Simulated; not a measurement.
Theory: DFT PBE, scalar-relativistic, plane waves, PAW. Cutoff 420 eV, Γ-centred meshes of about 0.25 Å⁻¹ or finer for metals and 0.3 Å⁻¹ for insulators (2π included), Gaussian smearing. Collinear spin where magnetic atoms keep a moment.

All energies are static (0 K, no zero-point motion).

Compare these two cells of CoSb2O4, each relaxed at this level.

A. (ferromagnetic moments up to 1.1 μB)

```
CELL_PARAMETERS angstrom
6.44378 0.00000 0.00000
0.00000 6.44378 0.00000
0.00000 0.00000 3.94972
ATOMIC_POSITIONS crystal
Co 0.50000 0.50000 0.93131
Sb 0.50000 0.00000 0.60877
Sb 0.00000 0.50000 0.60877
O 0.21712 0.50000 0.94959
O 0.78288 0.50000 0.94959
O 0.50000 0.21712 0.94959
O 0.50000 0.78288 0.94959
```

B. (ferromagnetic moments up to 0.9 μB)

```
CELL_PARAMETERS angstrom
5.52262 0.00000 0.00000
0.00000 5.52262 0.00000
0.00000 0.00000 3.10167
ATOMIC_POSITIONS crystal
Co 0.00000 0.00000 0.50000
Sb 0.00000 0.50000 0.00000
Sb 0.50000 0.00000 0.00000
O 0.23768 0.23768 0.50000
O 0.76232 0.76232 0.50000
O 0.76232 0.23768 0.50000
O 0.23768 0.76232 0.50000
```

Problem. Which would you expect to be lower, and how large is the difference?

Solution. B is lower, by 21 meV/atom. A has space group P4mm (No. 99), 23.4 Å³/atom and no gap on its mesh; B has space group P4/mmm (No. 123), 13.5 Å³/atom and no gap. Counting O atoms around Co and Sb (those within 1.25 times the shortest such distance or 1.15 times the sum of covalent radii; the shortest distance is added where it is long for a bond), A has Co 4, Sb 2 and B has Co 4, Sb 8 from 2.5 Å. In A, Co is surrounded by 4 O at 1.82 Å; Sb has 2 O at 1.94 Å; O is surrounded by 1 Co at 1.82 Å and 1 Sb at 1.94 Å. In B, around Co lie 4 O at 1.86 Å; Sb has 8 O at 2.50 Å; O is surrounded by 1 Co at 1.86 Å and 4 Sb at 2.50 Å. Both come from trial cells of a structure search, whose lowest cell (Fmmm, 15.5 Å³/atom) lies 94 meV/atom below the lower of the two.

For metals, differences of a few meV/atom aren't resolved. No dispersion correction is applied, so the spacing and binding between layers, chains or molecules are poorly described (P4mm), and this can change margins and order among such cells. Spin–orbit coupling, which can matter for Sb, is left out. No Hubbard U is applied to the open shell of Co. The magnetic state reached may not be the lowest. In such compounds a missing gap is often an artefact of a semilocal functional without U, since the open shell pins the Fermi level. Cells relaxed within their symmetry can be saddle points. Some structure types and database cells were kept out of the candidates from the start, so a known form may be missing.

Time and hardware: 3 of the runs behind this (PBE cell relaxation; inputs of 7 atoms) took 6.7 to 10 min of wall time each, on one thread of Arm Neoverse V1. Launch command: `dft run input.yaml --threads 1 --pin off --max-ram 2560MiB --backend cpu --events-out ev --progress --plain --runs-dir out`. The hosts were shared, and the program was a development build.
